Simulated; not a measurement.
HfSnO₄ on the sites of the cubic fluorite structure (relaxed group R-3m), relaxed with r2SCAN. It is trigonal, R-3m (No. 166); conventional cell a = 3.535 Å, c = 18.014 Å, 10.83 Å³ an atom. Sn is surrounded by 8 O at 2.18–2.24 Å; O is surrounded by 3 Hf at 2.18 Å and 1 Sn at 2.24 Å; O is surrounded by 3 Sn at 2.18 Å and 1 Hf at 2.24 Å; Hf is surrounded by 8 O at 2.18–2.24 Å.

```cif
data_structure
_symmetry_space_group_name_H-M 'R-3m:H'
_symmetry_Int_Tables_number 166
_cell_length_a 3.5354
_cell_length_b 3.5354
_cell_length_c 18.0140
_cell_angle_alpha 90.000
_cell_angle_beta 90.000
_cell_angle_gamma 120.000
_cell_volume 194.99
loop_
_atom_site_label
_atom_site_type_symbol
_atom_site_symmetry_multiplicity
_atom_site_Wyckoff_symbol
_atom_site_fract_x
_atom_site_fract_y
_atom_site_fract_z
_atom_site_occupancy
Sn1 Sn 3 a 0.00000 0.00000 0.00000 1
O1 O 6 c 0.33333 0.66667 0.79102 1
O2 O 6 c 0.66667 0.33333 0.70881 1
Hf1 Hf 3 b 0.66667 0.33333 0.83333 1
```

3 runs of a plane-wave code on this cell differ in the functional (and in the settings that go with it). Levels are in eV from each run's valence top; v1 is the last filled band, c1 the first empty one.

Run A, mean stress -1.4 GPa (compression positive):
```tsv
point	v4	v3	v2	v1	c1	c2
Γ	-2.63	-0.85	-0.85	-0.80	4.56	6.97
T	-2.44	-2.14	-1.09	-1.09	5.69	6.89
H₂	-1.42	-1.31	-0.86	-0.26	6.23	7.40
L	-1.51	-0.99	-0.77	-0.58	6.61	6.83
```

Run B, mean stress -1.4 GPa (compression positive):
```tsv
point	v4	v3	v2	v1	c1	c2
Γ	-2.62	-0.86	-0.86	-0.81	3.84	6.20
T	-2.43	-2.13	-1.09	-1.09	4.94	6.13
H₂	-1.42	-1.31	-0.85	-0.26	5.46	6.64
L	-1.50	-0.99	-0.77	-0.58	5.85	6.06
```

Run C, mean stress 0.0 GPa (compression positive):
```tsv
point	v4	v3	v2	v1	c1	c2
Γ	-2.52	-0.81	-0.81	-0.76	2.92	5.01
T	-2.34	-2.00	-1.02	-1.02	3.98	4.95
H₂	-1.35	-1.24	-0.83	-0.24	4.36	5.41
L	-1.45	-0.91	-0.75	-0.56	4.70	4.99
```

Q: Match the runs to r2SCAN, HSE06, PBE0.

A: A is PBE0, B is HSE06, C is r2SCAN. In order of the gap: r2SCAN 2.92, HSE06 3.84, PBE0 4.56 eV. The stress vanishes for r2SCAN, which relaxed the cell.

No spin polarisation and no zero-point or thermal motion; the cell was built from a prototype and may be hypothetical.

Spin-orbit coupling is left out, which matters wherever the heavy atoms make up the band edges.

The stress of a hybrid is loosely converged in these runs.

Wall-clock times with 6 atoms in the input: PBE band structure, 4.8 s on 2 threads; r2SCAN single point, 8.5 s on 2 threads; r2SCAN relaxation, 36 s on 2 threads; PBE relaxation, 38 s on 2 threads; HSE06 single point, 93 s on one NVIDIA H100 GPU, with 2 threads; PBE0 single point, 1.7 min on one NVIDIA H100 GPU, with 2 threads. They ran on 2 threads of AMD EPYC 7R13 (Zen 3), plus one NVIDIA H100 GPU for 2 of the runs. This isn't a like-for-like benchmark. The hosts were shared, and the program was a development build.
